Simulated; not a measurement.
Level of theory: DFT PBE, scalar-relativistic, plane waves, PAW. All cells share a 420 eV cutoff and Γ-centred k meshes spaced at most about 0.3 Å⁻¹ (about 0.25 or finer for metals, 2π included). No spin polarisation.

These are static total energies at zero pressure.

Two forms of TaGe3W2 were relaxed alike.

A.

```
CELL_PARAMETERS angstrom
5.42591 0.00000 0.00000
-2.71296 4.69898 0.00000
0.00000 0.00000 7.68106
ATOMIC_POSITIONS crystal
Ta 0.00000 0.00000 0.50000
Ta 0.00000 0.00000 0.00000
Ge 0.33970 0.00000 0.25000
Ge 0.66030 0.00000 0.75000
Ge 0.00000 0.33970 0.25000
Ge 0.00000 0.66030 0.75000
Ge 0.66030 0.66030 0.25000
Ge 0.33970 0.33970 0.75000
W 0.66667 0.33333 0.50000
W 0.33333 0.66667 0.00000
W 0.33333 0.66667 0.50000
W 0.66667 0.33333 0.00000
```

B.

```
CELL_PARAMETERS angstrom
3.43572 0.00000 0.00000
0.00000 3.43572 0.00000
0.00000 0.00000 8.45434
ATOMIC_POSITIONS crystal
Ta 0.00000 0.00000 0.00000
Ge 0.00000 0.00000 0.67836
Ge 0.00000 0.00000 0.32164
Ge 0.50000 0.50000 0.50000
W 0.50000 0.50000 0.19248
W 0.50000 0.50000 0.80752
```

**Question.** Which form is favoured at zero pressure, and by what margin per atom?

**Answer.** A is lower, by 56 meV/atom. A has space group P6_3/mcm (No. 193), 16.3 Å³/atom and no gap on its mesh; B has space group P4/mmm (No. 123), 16.6 Å³/atom and no gap. Counting Ge atoms around Ta and W (those within 1.25 times the shortest such distance or 1.15 times the sum of covalent radii, 1.27 where that leaves under three), A has Ta 6, W 6 and B has Ta 2, W 5. Even the lower one lies +0.12 eV/atom against the reference forms of the elements (uncorrected), so neither is stable at this level. In A, Ta has 6 Ge at 2.66 Å and 6 W at 3.13 Å; around Ge lie 4 W at 2.63 Å, 2 Ta at 2.66 Å and 6 Ge at 3.10–3.19 Å; W has 6 Ge at 2.63 Å, 3 W at 3.13 Å and 3 Ta at 3.13 Å. In B, around Ta lie 2 Ge at 2.72 Å, 8 W at 2.92 Å and 4 Ta at 3.44 Å; around Ge on a site of symmetry 4mm lie 4 W at 2.66 Å, 1 Ta at 2.72 Å, 5 Ge at 2.86–3.02 Å and 4 Ge at 3.44 Å; W has 5 Ge at 2.60–2.66 Å and 4 Ta at 2.92 Å; 1 more site not described. Both come from invented guesses.

Spin–orbit coupling, which can matter for Ta and W, is left out. Cells relaxed within their symmetry can be saddle points.
